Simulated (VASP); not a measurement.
# BaTiO3 (Pm-3m) in VASP: band structure with LDA

Aim: the band structure of BaTiO3 with LDA.

Everything below comes from runs of VASP 6.6.1. Logs are shortened: lines on timing, memory, paths and dates and some standing lists are left out, and cuts for length are marked.

### 1 The structure

Symmetry: Pm-3m, No. 221, cubic system. The conventional cell has a = 3.950 Å, b = 3.950 Å, c = 3.950 Å, α = 90.00°, β = 90.00°, γ = 90.00°. Ba (site symmetry m-3m) has 12 O at 2.79 Å as nearest neighbours. Ti (site symmetry m-3m) has 6 O at 1.98 Å as nearest neighbours. O (site symmetry 4/mmm) is surrounded by 2 Ti at 1.98 Å.

The cell was built by a generator and needn't be a form met in nature.

### 2 Band structure, LDA

Input file INCAR:

```
SYSTEM = BaTiO3
PREC = Accurate
ENCUT = 520
EDIFF = 1E-6
ISMEAR = 0
SIGMA = 0.02
LREAL = .FALSE.
LASPH = .TRUE.
NELM = 100
ALGO = Fast
ISIF = 2
LWAVE = .FALSE.
LCHARG = .FALSE.
LMAXMIX = 4
NBANDS = 28
KPAR = 2
```

Input file KPOINTS:

```
regular mesh
0
G
  8 8 8
  0 0 0
```

Input file POSCAR:

```
BaTiO3                                  
1.0
    3.9501508371      0.0000000000     -0.0000000000
   -0.0000000000      3.9501508371     -0.0000000000
   -0.0000000000     -0.0000000000      3.9501508371
  Ba              Ti              O             
     1     1     3
Direct
     0.0000000000000000    0.0000000000000000    0.0000000000000000
     0.5000000000000000    0.5000000000000000    0.5000000000000000
     0.5000000000000000    0.5000000000000000    0.0000000000000000
     0.0000000000000000    0.5000000000000000    0.5000000000000000
     0.5000000000000000    0.0000000000000000    0.5000000000000000
```

Input file KPOINTS_OPT:

```
path GXMGRX,MR
15
line-mode
reciprocal
 0.0000000000  0.0000000000  0.0000000000  G
 0.0000000000  0.5000000000  0.0000000000  X

 0.0000000000  0.5000000000  0.0000000000  X
 0.5000000000  0.5000000000  0.0000000000  M

 0.5000000000  0.5000000000  0.0000000000  M
 0.0000000000  0.0000000000  0.0000000000  G

 0.0000000000  0.0000000000  0.0000000000  G
 0.5000000000  0.5000000000  0.5000000000  R

 0.5000000000  0.5000000000  0.5000000000  R
 0.0000000000  0.5000000000  0.0000000000  X

 0.5000000000  0.5000000000  0.0000000000  M
 0.5000000000  0.5000000000  0.5000000000  R
```

Potentials or basis: VASP PAW LDA potentials, release 64 (Ba_sv, Ti_sv, O).

The run is started by

```sh
cat potpaw_LDA.64/Ba_sv/POTCAR potpaw_LDA.64/Ti_sv/POTCAR potpaw_LDA.64/O/POTCAR > POTCAR
mpirun -np 2 vasp_std > vasp.out
```

OUTCAR:

```text
SYSTEM = BaTiO3
   PREC = Accurate
   ENCUT = 520
   EDIFF = 1E-6
   ISMEAR = 0
   LREAL = .FALSE.
   LASPH = .TRUE.
   NELM = 100
   ISIF = 2

 ion  position               nearest neighbor table
   1  0.000  0.000  0.000-   3 2.79   4 2.79   5 2.79   4 2.79   5 2.79   3 2.79   4 2.79   4 2.79
                             3 2.79   5 2.79   5 2.79   3 2.79   2 3.42   2 3.42   2 3.42   2 3.42
   2  0.500  0.500  0.500-   3 1.98   4 1.98   5 1.98   3 1.98   5 1.98   4 1.98   1 3.42   1 3.42
                             1 3.42   1 3.42   1 3.42   1 3.42   1 3.42   1 3.42
   3  0.500  0.500  0.000-   2 1.98   2 1.98   1 2.79   1 2.79   1 2.79   1 2.79
   4  0.000  0.500  0.500-   2 1.98   2 1.98   1 2.79   1 2.79   1 2.79   1 2.79
   5  0.500  0.000  0.500-   2 1.98   2 1.98   1 2.79   1 2.79   1 2.79   1 2.79

  LATTYP: Found a simple cubic cell.
 ALAT       =     3.9501508371

  Lattice vectors:

 A1 = (   3.9501508371,   0.0000000000,   0.0000000000)
 A2 = (   0.0000000000,   3.9501508371,   0.0000000000)
 A3 = (   0.0000000000,   0.0000000000,   3.9501508371)

Analysis of symmetry for initial positions (statically):
=====================================================================
 Subroutine PRICEL returns:
 Original cell was already a primitive cell.

 Routine SETGRP: Setting up the symmetry group for a
 simple cubic supercell.

 Subroutine GETGRP returns: Found 48 space group operations
 (whereof 48 operations were pure point group operations)
 out of a pool of 48 trial point group operations.

The static configuration has the point symmetry O_h .

Analysis of symmetry for dynamics (positions and initial velocities):
=====================================================================
 Subroutine PRICEL returns:
 Original cell was already a primitive cell.

 Routine SETGRP: Setting up the symmetry group for a
 simple cubic supercell.

 Subroutine GETGRP returns: Found 48 space group operations
 (whereof 48 operations were pure point group operations)
 out of a pool of 48 trial point group operations.

The dynamic configuration has the point symmetry O_h .

 Subroutine INISYM returns: Found 48 space group operations
 (whereof 48 operations are pure point group operations),
 and found     1 'primitive' translations

----------------------------------------------------------------------------------------

                                     Primitive cell

  volume of cell :      61.6369

  direct lattice vectors                    reciprocal lattice vectors
     3.950150837  0.000000000  0.000000000     0.253154890  0.000000000  0.000000000
     0.000000000  3.950150837  0.000000000     0.000000000  0.253154890  0.000000000
     0.000000000  0.000000000  3.950150837     0.000000000  0.000000000  0.253154890

  length of vectors
     3.950150837  3.950150837  3.950150837     0.253154890  0.253154890  0.253154890

  position of ions in fractional coordinates (direct lattice)
     0.000000000  0.000000000  0.000000000
     0.500000000  0.500000000  0.500000000
     0.500000000  0.500000000  0.000000000
     0.000000000  0.500000000  0.500000000
     0.500000000  0.000000000  0.500000000

  ion indices of the primitive-cell ions
   primitive index   ion index
                 1           1
                 2           2
                 3           3
                 4           4
                 5           5

----------------------------------------------------------------------------------------

 KPOINTS: regular mesh

Automatic generation of k-mesh.
 Grid dimensions read from file:
 generate k-points for:    8    8    8

 Generating k-lattice:

  Cartesian coordinates                     Fractional coordinates (reciprocal lattice)
     0.031644361  0.000000000  0.000000000     0.125000000  0.000000000  0.000000000
     0.000000000  0.031644361  0.000000000     0.000000000  0.125000000  0.000000000
     0.000000000  0.000000000  0.031644361     0.000000000  0.000000000  0.125000000

  Length of vectors
     0.031644361  0.031644361  0.031644361

  Shift w.r.t. Gamma in fractional coordinates (k-lattice)
     0.000000000  0.000000000  0.000000000

 Subroutine IBZKPT returns following result:
 ===========================================

 Found     35 irreducible k-points:

 Following reciprocal coordinates:
            Coordinates               Weight
  0.000000  0.000000  0.000000      1.000000
  0.125000  0.000000  0.000000      6.000000
  0.250000  0.000000  0.000000      6.000000
  0.375000  0.000000  0.000000      6.000000
  0.500000  0.000000  0.000000      3.000000
  0.125000  0.125000  0.000000     12.000000
[... 16 lines left out ...]
  0.375000  0.375000  0.125000     24.000000
  0.500000  0.375000  0.125000     24.000000
 [... further k-points ...]
   k-points           NKPTS =     35   k-points in BZ     NKDIM =     35   number of bands    NBANDS=     28
   number of dos      NEDOS =    301   number of ions     NIONS =      5
   total plane-waves  NPLWV =  27000
   dimension x,y,z NGX =    30 NGY =   30 NGZ =   30
   dimension x,y,z NGXF=    60 NGYF=   60 NGZF=   60
   ions per type =               1   1   3
   NGX,Y,Z   is equivalent  to a cutoff of  12.63, 12.63, 12.63 a.u.
   NGXF,Y,Z  is equivalent  to a cutoff of  25.25, 25.25, 25.25 a.u.
 SYSTEM =  BaTiO3
   PREC   = accura    normal or accurate (medium, high low for compatibility)
   ISTART =      0    job   : 0-new  1-cont  2-samecut
   ICHARG =      2    charge: 1-file 2-atom 10-const
   ISPIN  =      1    spin polarized calculation?
   LNONCOLLINEAR =      F non collinear calculations
   LSORBIT =      F    spin-orbit coupling
   LASPH  =      T    aspherical Exc in radial PAW
   ENCUT  =  520.0 eV  38.22 Ry    6.18 a.u.   7.34  7.34  7.34*2*pi/ulx,y,z
   NELM   =    100;   NELMIN=  2; NELMDL= -5     # of ELM steps
   EDIFF  = 0.1E-05   stopping-criterion for ELM
   LREAL  =      F    real-space projection
   EDIFFG = 0.1E-04   stopping-criterion for IOM
   NSW    =      0    number of steps for IOM
   IBRION =     -1    ionic relax: 0-MD 1-quasi-New 2-CG
   NFREE  =      0    steps in history (QN), initial steepest desc. (CG)
   ISIF   =      2    stress and relaxation
   ISYM   =      2    0-nonsym 1-usesym 2-fastsym
   POTIM  = 0.5000    time-step for ionic-motion
   TEBEG  =    0.0;   TEEND  =   0.0 temperature during run
   PSTRESS=    0.0 pullay stress
   NELECT =      40.0000    total number of electrons
   NUPDOWN=      -1.0000    fix difference up-down
   EMIN   =  10.00;   EMAX   =-10.00  energy-range for DOS
   EFERMI =   0.00;   METHOD = LEGACY
   ISMEAR =     0;   SIGMA  =   0.02  broadening in eV -4-tet -1-fermi 0-gaus
   EFERMI_NEDOS =   21; number of points for ismear=-14 and -15
   IALGO  =     68    algorithm
   IMIX   =      4    mixing-type and parameters
     AMIX     =   0.40;   BMIX     =  1.00
     AMIX_MAG =   1.60;   BMIX_MAG =  1.00
  volume/ion in A,a.u.               =      12.33        83.19
  Fermi-wavevector in a.u.,A,eV,Ry     =   1.417363  2.678428 27.332994  2.008918
  Thomas-Fermi vector in A             =   2.538601
   LORBIT       =      0    0 simple, 1 ext, 2 COOP (PROOUT), +10 PAW based schemes
   GGA     = CA    functional components
   LHFCALC =     F    Hartree Fock is set to
   AEXX    =    0.0000 exact exchange contribution
   IVDW    =     0    specifies the selected vdW correction
   LEPSILON=     F    determine dielectric tensor
   LRPA    =     F    only Hartree local field effects (RPA)
 non-spin polarized calculation
 RMM-DIIS sequential band-by-band and
 Gauss-broadening in eV      SIGMA  =   0.02
  energy-cutoff  :      520.00
  volume of cell :       61.64
 maximum number of plane-waves:      1682
 NGX is ok and might be reduce to    30
   NGX = 15   NGY = 15   NGZ = 15

 number of electron      39.9999984 magnetization

 Free energy of the ion-electron system (eV)
  ---------------------------------------------------
  ext. energy  EPLUGINS =         0.00000000
  ---------------------------------------------------
  free energy    TOTEN  =       -44.15646202 eV

  energy without entropy =      -44.15646202  energy(sigma->0) =      -44.15646202

 E-fermi :   3.9446     XC(G=0): -11.9406

 val. band max:        3.8399984670   @ k =   0.5000   0.5000   0.5000
 cond. band min:       5.5689263938   @ k =   0.0000   0.0000   0.0000
 fundamental gap:      1.7289279268
 Fermi energy:         3.9445831738

 k-point     1 :       0.0000    0.0000    0.0000
  band No.  band energies     occupation
      1     -51.8807      2.00000
      2     -28.5193      2.00000
      3     -28.5193      2.00000
      4     -28.5193      2.00000
      5     -20.7388      2.00000
      6     -12.8284      2.00000
[... 20 lines left out ...]
     27       8.7787      0.00000
     28      11.4904      0.00000

 k-point     2 :       0.1250    0.0000    0.0000
  band No.  band energies     occupation
      1     -51.8805      2.00000
      2     -28.5290      2.00000
      3     -28.5189      2.00000
      4     -28.5189      2.00000
      5     -20.7169      2.00000
      6     -12.8465      2.00000
[... 20 lines left out ...]
     27       9.1107      0.00000
     28      11.8744      0.00000

 k-point     3 :       0.2500    0.0000    0.0000
  band No.  band energies     occupation
      1     -51.8800      2.00000
      2     -28.5524      2.00000
      3     -28.5179      2.00000
      4     -28.5179      2.00000
      5     -20.6633      2.00000
      6     -12.9506      2.00000
[... 20 lines left out ...]
     27       9.9865      0.00000
     28      12.7397      0.00000

 k-point     4 :       0.3750    0.0000    0.0000
  band No.  band energies     occupation
      1     -51.8795      2.00000
      2     -28.5757      2.00000
      3     -28.5170      2.00000
      4     -28.5170      2.00000
      5     -20.6083      2.00000
      6     -13.0995      2.00000
[... 578 lines left out ...]
     27      12.5732      0.00000
     28      13.3487      0.00000

 k-point    23 :       0.3750    0.3750    0.1250
  band No.  band energies     occupation
      1     -51.8781      2.00000
      2     -28.5716      2.00000
      3     -28.5710      2.00000
      4     -28.5241      2.00000
      5     -20.5079      2.00000
      6     -12.5908      2.00000
[... 20 lines left out ...]
     27      12.9705      0.00000
     28      13.2002      0.00000

 k-point    24 :       0.5000    0.3750    0.1250
  band No.  band energies     occupation
      1     -51.8779      2.00000
      2     -28.5806      2.00000
      3     -28.5706      2.00000
      4     -28.5237      2.00000
      5     -20.4928      2.00000
      6     -12.5300      2.00000
[... 20 lines left out ...]
     27      13.0851      0.00000
     28      13.3382      0.00000

 [... further k-points ...]

------------------------ aborting loop because EDIFF is reached ----------------------------------------

  FORCE on cell =-STRESS in cart. coord.  units (eV):
  Direction    XX          YY          ZZ          XY          YZ          ZX
  --------------------------------------------------------------------------------------
  -------------------------------------------------------------------------------------
  Total        0.0526995      0.0526995      0.0526995      0.0000000      0.0000000      0.0000000
  in kB        1.3698602      1.3698602      1.3698602      0.0000000      0.0000000      0.0000000
  external PRESSURE =       1.3698602 kB  Pullay stress =       0.0000000 kB

 VOLUME and BASIS-vectors are now :
 -----------------------------------------------------------------------------
  energy-cutoff  :      520.00
  volume of cell :       61.64
      direct lattice vectors                 reciprocal lattice vectors
     3.950150837  0.000000000  0.000000000     0.253154890  0.000000000  0.000000000
     0.000000000  3.950150837  0.000000000     0.000000000  0.253154890  0.000000000
     0.000000000  0.000000000  3.950150837     0.000000000  0.000000000  0.253154890

 POSITION                                       TOTAL-FORCE (eV/Angst)
 -----------------------------------------------------------------------------------
      0.00000      0.00000      0.00000         0.000000      0.000000      0.000000
      1.97508      1.97508      1.97508         0.000000      0.000000      0.000000
      1.97508      1.97508      0.00000         0.000000      0.000000      0.000000
      0.00000      1.97508      1.97508         0.000000      0.000000      0.000000
      1.97508      0.00000      1.97508         0.000000      0.000000      0.000000
 -----------------------------------------------------------------------------------
    total drift:                                0.000000      0.000000     -0.000000

  FREE ENERGIE OF THE ION-ELECTRON SYSTEM (eV)
  ---------------------------------------------------
  free  energy   TOTEN  =       -44.1564620200 eV

  energy  without entropy=      -44.1564620200  energy(sigma->0) =      -44.15646202
```

Run time: 70 s. Hardware: 2 MPI ranks of Intel Xeon Platinum 8559C (Emerald Rapids), shared host; peak memory 0.21 GiB.

What came out:

- Free energy: -44.1565 eV
- Pressure: 0.1 GPa
- Band gap on the k mesh: 1.73 eV, indirect (least direct gap 1.83 eV)
- Band gap along the path: 1.73 eV, indirect (least direct gap 1.83 eV)

Levels at the corners of the path, in eV from the valence-band top:
```csv
point,band 18,band 19,band 20,band 21,band 22,band 23
Γ,-0.10,-0.10,-0.10,1.73,1.73,1.73
X,-1.91,-0.72,-0.72,1.91,3.66,3.66
X,-1.91,-0.72,-0.72,1.91,3.66,3.66
M,-0.84,-0.84,-0.10,3.67,3.67,4.09
M,-0.84,-0.84,-0.10,3.67,3.67,4.09
Γ,-0.10,-0.10,-0.10,1.73,1.73,1.73
Γ,-0.10,-0.10,-0.10,1.73,1.73,1.73
R,0.00,0.00,0.00,4.39,4.39,4.39
R,0.00,0.00,0.00,4.39,4.39,4.39
X,-1.91,-0.72,-0.72,1.91,3.66,3.66
M,-0.84,-0.84,-0.10,3.67,3.67,4.09
R,0.00,0.00,0.00,4.39,4.39,4.39
```

Caveat: spin-orbit coupling is left out, which moves the levels of the heavy elements.
